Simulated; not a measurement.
The calculation used an electronic-structure code, DFT PBE, scalar-relativistic, plane waves, PAW. All cells share a 420 eV cutoff and Γ-centred k meshes spaced at most about 0.3 Å⁻¹ (2π included). No spin polarisation.

Temperature and zero-point effects are left out.

Two forms of AlCuC4N4 were relaxed alike.

1.

```
CELL_PARAMETERS angstrom
5.70424 0.00000 0.00000
0.00000 5.70424 0.00000
0.00000 0.00000 5.70424
ATOMIC_POSITIONS crystal
Al 0.50000 0.50000 0.50000
Cu 0.00000 0.00000 0.00000
C 0.19451 0.19451 0.19451
C 0.19451 0.80549 0.80549
C 0.80549 0.19451 0.80549
C 0.80549 0.80549 0.19451
N 0.31338 0.31338 0.31338
N 0.31338 0.68663 0.68663
N 0.68663 0.31338 0.68663
N 0.68663 0.68663 0.31338
```

2.

```
CELL_PARAMETERS angstrom
5.86449 0.00000 0.00000
0.00000 5.86449 0.00000
0.00000 0.00000 5.86449
ATOMIC_POSITIONS crystal
Al 0.00000 0.00000 0.00000
Cu 0.50000 0.50000 0.50000
C 0.19399 0.19399 0.19399
C 0.19399 0.80601 0.80601
C 0.80601 0.19399 0.80601
C 0.80601 0.80601 0.19399
N 0.30859 0.30859 0.30859
N 0.30859 0.69141 0.69141
N 0.69141 0.30859 0.69141
N 0.69141 0.69141 0.30859
```

Question: Which arrangement of the elements on these sites is preferred, and by what margin?

Answer: Cell 1 is lower, by 164 meV/atom. The two share one framework of sites and differ in which element sits where. Cell 1 has space group P-43m (No. 215), 18.6 Å³/atom and a gap of 3.97 eV on its mesh; cell 2 has space group P-43m (No. 215), 20.2 Å³/atom and a gap of 3.02 eV. The shortest distance is 1.17 Å (C–N) in cell 1 and 1.16 Å (C–N) in cell 2. The denser one is the lower, and pressure would at first widen the difference. Even the lower one lies +0.06 eV/atom against the reference forms of the elements (uncorrected), a margin that errors in the energy of the gaseous reference can exceed. In cell 1, around Al lie 4 N at 1.84 Å; Cu has 4 C at 1.92 Å; C is surrounded by 1 N at 1.17 Å and 1 Cu at 1.92 Å; N is surrounded by 1 C at 1.17 Å and 1 Al at 1.84 Å. In cell 2, around Al lie 4 C at 1.97 Å; Cu has 4 N at 1.94 Å; C has 1 N at 1.16 Å and 1 Al at 1.97 Å; N is surrounded by 1 C at 1.16 Å and 1 Cu at 1.94 Å. Both come from invented guesses.

Kohn–Sham gaps at this level usually fall short of measured ones. Cells relaxed within their symmetry can be saddle points.
